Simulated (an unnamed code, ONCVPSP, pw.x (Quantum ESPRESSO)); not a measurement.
# pw.x on fcc Si: one setting changed

Potential: optimised norm-conserving Vanderbilt (ONCV), ONCVPSP 4.0.1.1 (patched build), PBE; core [Ne], reference 3s2 3p2; waves: 3s: rc 1.95 bohr, ncon 4, nbas 8, qcut 4.3 1/bohr, 3 projectors, debl 6 Ha; 3p: rc 1.75 bohr, ncon 4, nbas 9, qcut 4.6 1/bohr, 2 projectors, debl 2.5 Ha; d scattering state at 0.02 Ha: rc 2.10 bohr, ncon 4, nbas 8, qcut 4.4 1/bohr, 2 projectors, debl 1.6 Ha; local part: polynomial inside 1.40 bohr (lpopt 3, dvloc0 2 Ha); core correction: Teter function, fcfact 3, rcfact 1.05.

The reference run (k-mesh 15³, cutoffs 50/200 Ry, Fermi–Dirac 0.01 Ry, mixing_beta 0.4, conv_thr 1e-9, no spin) gives 0.84 GPa at 14.425 Å³/atom, where all-electron LAPW gives 0.32 GPa. This run, with its own iteration cap, changes degauss to 0, a wrong or extreme entry chosen on purpose.

```
&control
  calculation='scf', prefix='x', pseudo_dir='./', outdir='./tmp', tstress=.true., disk_io='none'
/
&system
  ibrav=0, nat=1, ntyp=1, ecutwfc=50, ecutrho=200, nbnd=9,
  occupations='smearing', smearing='fd', degauss=0
/
&electrons
  conv_thr=1e-09, mixing_beta=0.4, electron_maxstep=70
/
ATOMIC_SPECIES
Si 1.0 Si.UPF
CELL_PARAMETERS angstrom
  0.00000000 1.93209559 1.93209559
  1.93209559 0.00000000 1.93209559
  1.93209559 1.93209559 0.00000000
ATOMIC_POSITIONS crystal
Si 0.0000 0.0000 0.0000
K_POINTS automatic
15 15 15 0 0 0
```

```bash
pw.x < Si.scf.in > Si.scf.out
```

Problem. How does the run end?

Solution. It stops with "set_occupations: smearing requires a value for gaussian broadening (degauss)".

```
Error in routine  set_occupations (1):
      smearing requires a value for gaussian broadening (degauss)
```

Cost: one of the runs behind this, made with ONCVPSP, took 5.3 s (wall time) on one thread of Arm Neoverse N1. The command was `oncvpsp.x < Si.dat > Si.out`. The host was shared with other jobs. The version of Quantum ESPRESSO was 7.5.
